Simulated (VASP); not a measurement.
# MgO in VASP: work function with PBE

Aim: the work function of MgO with PBE.

Program: VASP 6.6.1. These are calculated values, not measurements. Logs are shortened: lines on timing, memory, paths and dates and some standing lists are left out, and cuts for length are marked.

## (1) The slab as given

The cell holds a slab with vacuum, 10 atoms: a = 3.001 Å, b = 4.244 Å, c = 20.002 Å, α = 90.00°, β = 90.00°, γ = 90.00°.

The cell was built by a generator and needn't be a form met in nature.

## (2) Work function, PBE

INCAR

```
PREC = Accurate
ENCUT = 700
EDIFF = 1E-6
ISMEAR = 0
SIGMA = 0.03
LREAL = F
LASPH = T
NELM = 80
ALGO = Fast
ISIF = 2
LWAVE = F
LCHARG = T
LDIPOL = T
IDIPOL = 3
DIPOL = 0.5 0.5 0.500
GGA = PE
LVHAR = T
LVACPOTAV = T
KPAR = 4
```

KPOINTS

```
regular mesh
0
Gamma
  9 6 1
```

POSCAR

```
MgO                                     
1.0
    3.0011591500      0.0000000000      0.0000000000
    0.0000000000      4.2442800000      0.0000000000
    0.0000000000      0.0000000000     20.0023372100
  Mg              O             
     5     5
Direct
     0.0000000000000000    0.0000000000000000    0.3563135362899584
     0.5000000000000000    0.5000000000000000    0.4215411379116968
     0.0000000000000000    0.0000000000000000    0.5000000000000000
     0.5000000000000000    0.5000000000000000    0.5784588620883032
     0.0000000000000000    0.0000000000000000    0.6436864637100417
     0.0000000000000000    0.5000000000000000    0.3520335873267417
     0.5000000000000000    0.0000000000000000    0.4240636137167642
     0.0000000000000000    0.5000000000000000    0.5000000000000000
     0.5000000000000000    0.0000000000000000    0.5759363862832356
     0.0000000000000000    0.5000000000000000    0.6479664126732582
```

Potentials or basis: VASP PAW PBE potentials, release 64 (Mg, O).

Command:

```console
$ cat potpaw_PBE.64/Mg/POTCAR potpaw_PBE.64/O/POTCAR > POTCAR
$ mpirun -np 4 vasp_std > vasp.out
```

OUTCAR:

```text
PREC = Accurate
   ENCUT = 700
   EDIFF = 1E-6
   ISMEAR = 0
   LREAL = F
   LASPH = T
   NELM = 80
   ISIF = 2
   GGA = PE

 ion  position               nearest neighbor table
   1  0.000  0.000  0.356-   7 2.02   7 2.02   6 2.12   6 2.12   3 2.87   2 2.91   2 2.91   2 2.91
                             2 2.91
   2  0.500  0.500  0.422-   6 2.05   6 2.05   7 2.12   7 2.12   8 2.17   8 2.17   1 2.91   1 2.91
                             1 2.91   1 2.91   3 3.04   3 3.04   3 3.04   3 3.04   4 3.14
   3  0.000  0.000  0.500-   8 2.12   8 2.12   9 2.14   7 2.14   7 2.14   9 2.14   1 2.87   5 2.87
                             4 3.04   2 3.04   2 3.04   4 3.04   4 3.04   2 3.04   2 3.04   4 3.04
   4  0.500  0.500  0.578-  10 2.05  10 2.05   9 2.12   9 2.12   8 2.17   8 2.17   5 2.91   5 2.91
                             5 2.91   5 2.91   3 3.04   3 3.04   3 3.04   3 3.04   2 3.14
   5  0.000  0.000  0.644-   9 2.02   9 2.02  10 2.12  10 2.12   3 2.87   4 2.91   4 2.91   4 2.91
                             4 2.91
   6  0.000  0.500  0.352-   2 2.05   2 2.05   1 2.12   1 2.12
   7  0.500  0.000  0.424-   1 2.02   1 2.02   2 2.12   2 2.12   3 2.14   3 2.14
   8  0.000  0.500  0.500-   3 2.12   3 2.12   4 2.17   2 2.17   2 2.17   4 2.17
   9  0.500  0.000  0.576-   5 2.02   5 2.02   4 2.12   4 2.12   3 2.14   3 2.14
  10  0.000  0.500  0.648-   4 2.05   4 2.05   5 2.12   5 2.12

  LATTYP: Found a simple orthorhombic cell.
 ALAT       =     3.0011591500
 B/A-ratio  =     1.4142135714
 C/A-ratio  =     6.6648705418

  Lattice vectors:

 A1 = (   3.0011591500,   0.0000000000,   0.0000000000)
 A2 = (   0.0000000000,   4.2442800000,   0.0000000000)
 A3 = (   0.0000000000,   0.0000000000,  20.0023372100)

Analysis of symmetry for initial positions (statically):
=====================================================================
 Subroutine PRICEL returns:
 Original cell was already a primitive cell.

 Routine SETGRP: Setting up the symmetry group for a
 simple orthorhombic supercell.

 Subroutine GETGRP returns: Found  8 space group operations
 (whereof  8 operations were pure point group operations)
 out of a pool of  8 trial point group operations.

The static configuration has the point symmetry D_2h.

Analysis of symmetry for dynamics (positions and initial velocities):
=====================================================================
 Subroutine PRICEL returns:
 Original cell was already a primitive cell.

 Routine SETGRP: Setting up the symmetry group for a
 simple orthorhombic supercell.

 Subroutine GETGRP returns: Found  8 space group operations
 (whereof  8 operations were pure point group operations)
 out of a pool of  8 trial point group operations.

The dynamic configuration has the point symmetry D_2h.
[... 130 lines left out ...]
     AMIX_MAG =   1.60;   BMIX_MAG =  1.00
  volume/ion in A,a.u.               =      25.48       171.94
  Fermi-wavevector in a.u.,A,eV,Ry     =   0.883155  1.668921 10.612036  0.779963
  Thomas-Fermi vector in A             =   2.003883
   LORBIT       =      0    0 simple, 1 ext, 2 COOP (PROOUT), +10 PAW based schemes
   GGA     = PE    functional components
   LHFCALC =     F    Hartree Fock is set to
   AEXX    =    0.0000 exact exchange contribution
   IVDW    =     0    specifies the selected vdW correction
   LEPSILON=     F    determine dielectric tensor
   LRPA    =     F    only Hartree local field effects (RPA)
 non-spin polarized calculation
 RMM-DIIS sequential band-by-band and
 Gauss-broadening in eV      SIGMA  =   0.03
  energy-cutoff  :      700.00
  volume of cell :      254.78
 maximum number of plane-waves:     10772
 NGX is ok and might be reduce to    28
   NGX = 13   NGY = 19   NGZ = 87

 dipolmoment           0.000000      0.000000      0.000000 electrons x Angstroem

 number of electron      40.0000000 magnetization

 dipolmoment           0.000000      0.000000     -0.000000 electrons x Angstroem

 Free energy of the ion-electron system (eV)
  ---------------------------------------------------
  ext. energy  EPLUGINS =         0.00000000
  ---------------------------------------------------
  free energy    TOTEN  =       -56.10481663 eV

  energy without entropy =      -56.10481663  energy(sigma->0) =      -56.10481663

 E-fermi :  -1.2668     XC(G=0):  -4.9373

 val. band max:       -1.3967878042   @ k =   0.0000   0.0000   0.0000
 cond. band min:       0.4655236317   @ k =   0.0000   0.0000   0.0000
 fundamental gap:      1.8623114359
 Fermi energy:        -1.2667586549

 k-point     1 :       0.0000    0.0000    0.0000
  band No.  band energies     occupation
      1     -19.4638      2.00000
      2     -19.0764      2.00000
      3     -17.9300      2.00000
      4     -17.1573      2.00000
      5     -17.1494      2.00000
      6      -6.0739      2.00000
[... 569 lines left out ...]
     25       7.0776      0.00000
     26       7.8178      0.00000

------------------------ aborting loop because EDIFF is reached ----------------------------------------

  FORCE on cell =-STRESS in cart. coord.  units (eV):
  Direction    XX          YY          ZZ          XY          YZ          ZX
  --------------------------------------------------------------------------------------
  -------------------------------------------------------------------------------------
  Total        6.6536123    -10.3715010     -0.2372302     -0.0000000      0.0000000      0.0000000
  in kB       41.8402502    -65.2196398     -1.4917865     -0.0000000      0.0000000      0.0000000
  external PRESSURE =      -8.2903920 kB  Pullay stress =       0.0000000 kB

 VOLUME and BASIS-vectors are now :
 -----------------------------------------------------------------------------
  energy-cutoff  :      700.00
  volume of cell :      254.78
      direct lattice vectors                 reciprocal lattice vectors
     3.001159150  0.000000000  0.000000000     0.333204589  0.000000000  0.000000000
     0.000000000  4.244280000  0.000000000     0.000000000  0.235611223  0.000000000
     0.000000000  0.000000000 20.002337210     0.000000000  0.000000000  0.049994158

 POSITION                                       TOTAL-FORCE (eV/Angst)
 -----------------------------------------------------------------------------------
      0.00000      0.00000      7.12710         0.000000     -0.000000     -0.003931
      1.50058      2.12214      8.43181         0.000000     -0.000000      0.005754
      0.00000      0.00000     10.00117         0.000000     -0.000000      0.000000
      1.50058      2.12214     11.57053         0.000000      0.000000     -0.005754
      0.00000      0.00000     12.87523        -0.000000     -0.000000      0.003931
      0.00000      2.12214      7.04149         0.000000     -0.000000      0.006287
      1.50058      0.00000      8.48226         0.000000      0.000000     -0.006766
      0.00000      2.12214     10.00117         0.000000     -0.000000      0.000000
      1.50058      0.00000     11.52007         0.000000     -0.000000      0.006766
      0.00000      2.12214     12.96084         0.000000     -0.000000     -0.006287
 -----------------------------------------------------------------------------------
    total drift:                                0.000000      0.000000      0.000000

  FREE ENERGIE OF THE ION-ELECTRON SYSTEM (eV)
  ---------------------------------------------------
  free  energy   TOTEN  =       -56.1048166275 eV

  energy  without entropy=      -56.1048166275  energy(sigma->0) =      -56.10481663

 vacuum level on the upper side and lower side of the slab         3.229         3.229
```

stdout:

```text
POSCAR found type information on POSCAR MgO
 POSCAR found :  2 types and      10 ions
 scaLAPACK will be used
 LDA part: xc-table for (Slater+PW92), standard interpolation
 POSCAR, INCAR and KPOINTS ok, starting setup
 FFT: planning ... GRIDC
 FFT: planning ... GRID_SOFT
 FFT: planning ... GRID
 WAVECAR not read
 entering main loop
 -----------------------------------------------------------------------------
|                                                                             |
|           W    W    AA    RRRRR   N    N  II  N    N   GGGG   !!!           |
|           W    W   A  A   R    R  NN   N  II  NN   N  G    G  !!!           |
|           W    W  A    A  R    R  N N  N  II  N N  N  G       !!!           |
|           W WW W  AAAAAA  RRRRR   N  N N  II  N  N N  G  GGG   !            |
|           WW  WW  A    A  R   R   N   NN  II  N   NN  G    G                |
|           W    W  A    A  R    R  N    N  II  N    N   GGGG   !!!           |
|                                                                             |
|     Did not find any points to average over, which means that no vacuum     |
|     field-free region was found. Please increase the size of  your cell     |
|     in the dimension of the dipole correction to obtain accurate            |
|     workfunction values.                                                    |
|                                                                             |
 -----------------------------------------------------------------------------
```

It took 91 s on 4 MPI ranks of Intel Xeon Platinum 8488C (Sapphire Rapids), shared host; peak memory 0.57 GiB.

What came out:

```
Free energy                            : -56.1048 eV
Largest force                          : 0.007 eV/Å
Band gap on the k mesh                 : 1.86 eV, direct
Ionisation potential of the upper face : 4.63 eV
```

Forces on the atoms (eV/Å):
```
Mg   0.000  0.000 -0.004
Mg   0.000  0.000  0.006
Mg   0.000  0.000  0.000
Mg   0.000  0.000 -0.006
Mg   0.000  0.000  0.004
O    0.000  0.000  0.006
O    0.000  0.000 -0.007
O    0.000  0.000  0.000
O    0.000  0.000  0.007
O    0.000  0.000 -0.006
```
